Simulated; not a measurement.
Zincblende KH, relaxed with r2SCAN: 4 runs in a plane-wave code, each a construction of maximally localised Wannier functions. The symmetry is F-43m (No. 216, cubic); conventional cell a = 6.208 Å, 29.91 Å³ an atom. K is surrounded by 4 H at 2.69 Å; H is surrounded by 4 K at 2.69 Å. Spin-unpolarised throughout. Whether this structure exists isn't addressed.

```xyz
2
Lattice="0.0000 3.1042 3.1042 3.1042 0.0000 3.1042 3.1042 3.1042 0.0000" Properties=species:S:1:pos:R:3 pbc="T T T"
K     0.0000    0.0000    0.0000
H     1.5521    1.5521    1.5521
```

Windows count from the top of the filled bands; a dash means that no such window was set (without an outer window there is no disentanglement).

```json
{"functional": "PBE", "SCF mesh": "6×6×6", "trial orbitals": "H s", "functions": "1", "mesh": "6×6×6", "window (eV)": "–", "frozen (eV)": "–", "Ω total (Å²)": "1.76", "Ω invariant (Å²)": "1.76", "largest spread (Å²)": "1.76", "least projectability": "0.94", "interpolation miss of the model's filled bands (eV, to the nearest computed level)": "0.000"}
{"functional": "PBE", "SCF mesh": "6×6×6", "trial orbitals": "H s", "functions": "1", "mesh": "4×4×4", "window (eV)": "–", "frozen (eV)": "–", "Ω total (Å²)": "1.66", "Ω invariant (Å²)": "1.66", "largest spread (Å²)": "1.66", "least projectability": "0.94", "interpolation miss of the model's filled bands (eV, to the nearest computed level)": "0.003"}
{"functional": "r2SCAN", "SCF mesh": "6×6×6", "trial orbitals": "H s", "functions": "1", "mesh": "6×6×6", "window (eV)": "–", "frozen (eV)": "–", "Ω total (Å²)": "1.70", "Ω invariant (Å²)": "1.70", "largest spread (Å²)": "1.70", "least projectability": "0.94", "interpolation miss of the model's filled bands (eV, to the nearest computed level)": "0.000"}
{"functional": "HSE06", "SCF mesh": "6×6×6", "trial orbitals": "H s", "functions": "1", "mesh": "6×6×6", "window (eV)": "–", "frozen (eV)": "–", "Ω total (Å²)": "1.67", "Ω invariant (Å²)": "1.67", "largest spread (Å²)": "1.67", "least projectability": "0.95", "interpolation miss of the model's filled bands (eV, to the nearest computed level)": "–"}
```

For H s with PBE the spread goes 1.66 Å² (4×4×4), 1.76 Å² (6×6×6): finite differences on a coarse mesh understate it.

Time and hardware: 4 timed runs behind this (inputs of 2 atoms) took 0.5 to 25 s of wall time each, on 4 threads of Intel Xeon Platinum 8581C (Emerald Rapids). Launch command: `dft run input.yaml --threads 4 --pin off --max-ram 3686MiB --backend cpu --events-out ev --progress --plain --runs-dir out`. The hosts were shared with other jobs. The program was a development build.
